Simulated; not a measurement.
All numbers below come from an electronic-structure code, DFT PBE, scalar-relativistic, plane waves, PAW. All cells share a 420 eV cutoff and Γ-centred k meshes spaced at most about 0.3 Å⁻¹ (about 0.25 or finer for metals, 2π included). No spin polarisation.

Each guess is relaxed in cell and atoms at zero pressure, on a coarse mesh first where it starts far from rest and then on a converged one. The steps can't lower the symmetry of the start, but it can rise. Energies are static (0 K, no zero-point motion).

Two unrelaxed guesses for GaSe₃:

A.

```yaml
crystal:
  lattice:
    - [-3.53553, 3.53553, 5.00000]
    - [3.53553, -3.53553, 5.00000]
    - [3.53553, 3.53553, -5.00000]
  atoms:
    - { symbol: Ga, position: [0.50000, 0.50000, 0.00000] }
    - { symbol: Ga, position: [0.00000, 0.00000, 0.00000] }
    - { symbol: Se, position: [0.29072, 0.79072, 0.08144] }
    - { symbol: Se, position: [0.79072, 0.70928, 0.50000] }
    - { symbol: Se, position: [0.75000, 0.75000, 0.00000] }
    - { symbol: Se, position: [0.70928, 0.20928, 0.91856] }
    - { symbol: Se, position: [0.20928, 0.29072, 0.50000] }
    - { symbol: Se, position: [0.25000, 0.25000, 0.00000] }
```

B.

```yaml
crystal:
  lattice:
    - [-3.06153, 3.06153, 3.06153]
    - [3.06153, -3.06153, 3.06153]
    - [3.06153, 3.06153, -3.06153]
  atoms:
    - { symbol: Ga, position: [0.00000, 0.00000, 0.00000] }
    - { symbol: Se, position: [0.00000, 0.50000, 0.50000] }
    - { symbol: Se, position: [0.50000, 0.00000, 0.50000] }
    - { symbol: Se, position: [0.50000, 0.50000, 0.00000] }
```

Task: Do they relax into the same structure? If not, which is lower?

Result: No. B ends lower, by 167 meV/atom. A: I4/mcm at 31.2 Å³/atom → I4/mcm at 29.5 Å³/atom; B: Im-3m at 28.7 Å³/atom → Im-3m at 22.1 Å³/atom. Counting Se atoms around Ga (those within 1.25 times the shortest such distance or 1.15 times the sum of covalent radii, 1.27 where that leaves under three; a plus sign parts nearer from farther groups), the end of A has Ga 2+4 and the end of B has Ga 6. The end of A holds Se–Se pairs (shortest 2.30 Å); in the end of B the shortest Se–Se distance is 2.80 Å, near bonding range too. End of A. Conventional cell: a = 6.908 Å, c = 9.896 Å. Ga has 2 Se at 2.47 Å and 4 Se at 2.76 Å; Se on a site of symmetry m2m has 1 Se at 2.30 Å and 2 Ga at 2.76 Å; Se on a site of symmetry 422 is surrounded by 2 Ga at 2.47 Å. End of B. Conventional cell: a = 5.610 Å. Ga is surrounded by 6 Se at 2.80 Å; around Se lie 2 Ga at 2.80 Å and 4 Se at 2.80 Å.

Ends held by symmetry can be saddle points. In Im-3m an odd number of electrons in the primitive cell allows no gap without spin; a larger cell or a magnetic state could open one.
